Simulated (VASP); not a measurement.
A run of VASP 6.6.1 is set up as follows.

INCAR

```
ALGO     = Normal         # electronic algorithm
EDIFF    = 1E-6           # SCF threshold, eV
ENCUT    = 520            # plane-wave cutoff, eV
GGA      = PS             # functional
ISIF     = 2              # what is computed and relaxed
ISMEAR   = 0              # smearing method
LASPH    = True           # aspherical terms in the spheres
LCHARG   = False          # write CHGCAR
LMAXMIX  = 4              # l up to which the mixer works
LREAL    = False          # projectors in reciprocal space
LWAVE    = False          # write WAVECAR
NBANDS   = 28             # bands
NELM     = 60             # most SCF steps
PREC     = Accurate       # precision mode
SIGMA    = 0.02           # smearing width, eV
```

File KPOINTS:

```
k-points
0
Gamma
  8 8 8
```

POSCAR

```
SrZrO3                                  
1.0
    4.1229686855     -0.0000000000      0.0000000000
   -0.0000000000      4.1229686855     -0.0000000000
   -0.0000000000     -0.0000000000      4.1229686855
  Sr              Zr              O             
     1     1     3
Direct
     0.0000000000000000    0.0000000000000000    0.0000000000000000
     0.5000000000000000    0.5000000000000000    0.5000000000000000
     0.5000000000000000    0.5000000000000000    0.0000000000000000
     0.0000000000000000    0.5000000000000000    0.5000000000000000
     0.5000000000000000    0.0000000000000000    0.5000000000000000
```

The input KPOINTS_OPT:

```
path GXMGRX,MR
20
line-mode
reciprocal
 0.0000000000  0.0000000000  0.0000000000  G
 0.0000000000  0.5000000000  0.0000000000  X

 0.0000000000  0.5000000000  0.0000000000  X
 0.5000000000  0.5000000000  0.0000000000  M

 0.5000000000  0.5000000000  0.0000000000  M
 0.0000000000  0.0000000000  0.0000000000  G

 0.0000000000  0.0000000000  0.0000000000  G
 0.5000000000  0.5000000000  0.5000000000  R

 0.5000000000  0.5000000000  0.5000000000  R
 0.0000000000  0.5000000000  0.0000000000  X

 0.5000000000  0.5000000000  0.0000000000  M
 0.5000000000  0.5000000000  0.5000000000  R
```

Potentials or basis: VASP PAW PBE potentials, release 64 (Sr_sv, Zr_sv, O).

Command:

```bash
$ cat potpaw_PBE.64/Sr_sv/POTCAR potpaw_PBE.64/Zr_sv/POTCAR potpaw_PBE.64/O/POTCAR > POTCAR
$ mpirun -np 1 vasp_std > vasp.out
```

**Question.** Estimate the pressure.

**Answer.** 1.3 GPa.

**Question.** What does it give for the band gap on the k mesh?

**Answer.** 3.30 eV, indirect (least direct gap 3.57 eV).

**Question.** What does it give for the band gap along the path?

**Answer.** 3.30 eV, indirect (least direct gap 3.57 eV).

Levels at the corners of the path, in eV from the valence-band top:
```csv
point,band 18,band 19,band 20,band 21,band 22,band 23
Γ,-0.27,-0.27,-0.27,3.30,3.30,3.30
X,-1.71,-0.41,-0.41,3.77,5.97,5.97
X,-1.71,-0.41,-0.41,3.77,5.97,5.97
M,-1.46,-0.69,-0.08,5.96,5.96,6.64
M,-1.46,-0.69,-0.08,5.96,5.96,6.64
Γ,-0.27,-0.27,-0.27,3.30,3.30,3.30
Γ,-0.27,-0.27,-0.27,3.30,3.30,3.30
R,0.00,0.00,0.00,6.11,6.11,6.11
R,0.00,0.00,0.00,6.11,6.11,6.11
X,-1.71,-0.41,-0.41,3.77,5.97,5.97
M,-1.46,-0.69,-0.08,5.96,5.96,6.64
R,0.00,0.00,0.00,6.11,6.11,6.11
```

Caveat: the PAW data sets were made with another functional, which shifts forces and pressure a little. A hybrid or GW would open this gap; PBEsol tends to underestimate it.

Cost: the PBEsol band structure behind this (5 atoms in its input) needed 1.9 min of wall time on one MPI rank of Intel Xeon Platinum 8488C (Sapphire Rapids). The host was shared with other jobs.
